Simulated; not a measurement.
**Li started midway between two neighbours in cubic perovskite BaZrO3, 41 atoms, charge 0**

All numbers come from an electronic-structure code (PAW, plane waves, no spin–orbit coupling) at the single k point (¼, ¼, ¼) without its symmetry partners. The atoms were relaxed with PBEsol in a fixed cell; other functionals are single points on those atoms unless said otherwise. The valence top and gap of the host come from its small cell on a dense mesh, with the band extrema sought between the mesh points, lined up by the mean potential, PBEsol gap 3.17 eV, r²SCAN gap 3.78 eV.

Cell: a = 8.362 Å, b = 8.362 Å, c = 8.362 Å, α = 90.00°, β = 90.00°, γ = 90.00°.

Nearest atoms after relaxation, from the placed atom (for vacancies from the middle of the vacant sites): O at 1.83 Å, O at 1.83 Å, O at 1.83 Å, Ba at 2.47 Å, Ba at 2.48 Å, O at 2.65 Å, Zr at 2.73 Å, Zr at 2.73 Å.

Chemical potentials μ are those of reference phases of the elements at zero temperature by the same functional (the usual solids, diamond for C, grey Sn, and the molecules H2, N2, O2, F2, Cl2, Br2 and S8).

```csv
functional,E(defect) − E(host) − Σ nμ + q·E_VBM (eV),monopole (eV),alignment (eV),formation energy at E_F = VBM (eV),moment (μB),"wall time, shared host"
PBEsol,1.99,0.00,0.00,1.99,1.0,62 s on 8 threads of EPYC 9R45 (relaxation)
r²SCAN,2.45,0.00,0.00,2.45,1.0,19 s on 8 threads of EPYC 9R45
```

r²SCAN one-electron levels near the gap (the ten most localised at most), from the host's valence top:

| level (eV) | spin | filling | atoms sharing it | element of the atom with most weight |
| --- | --- | --- | --- | --- |
| -0.29 | up | 1.00 | 23.0 | spread |
| -0.29 | down | 1.00 | 23.0 | spread |
| -0.21 | down | 1.00 | 16.5 | spread |
| -0.20 | up | 1.00 | 16.3 | spread |
| -0.20 | down | 1.00 | 18.0 | spread |
| -0.19 | up | 1.00 | 17.9 | spread |
| -0.18 | down | 1.00 | 14.6 | spread |
| -0.18 | up | 1.00 | 14.8 | spread |

All elements are taken at their own reference at once; growth conditions shift these energies, within the limits that competing phases set.

The ideal cubic host may itself distort, and that gain is in these energies.

One k point and a cell of this size can leave errors of several tenths of an eV in such numbers.
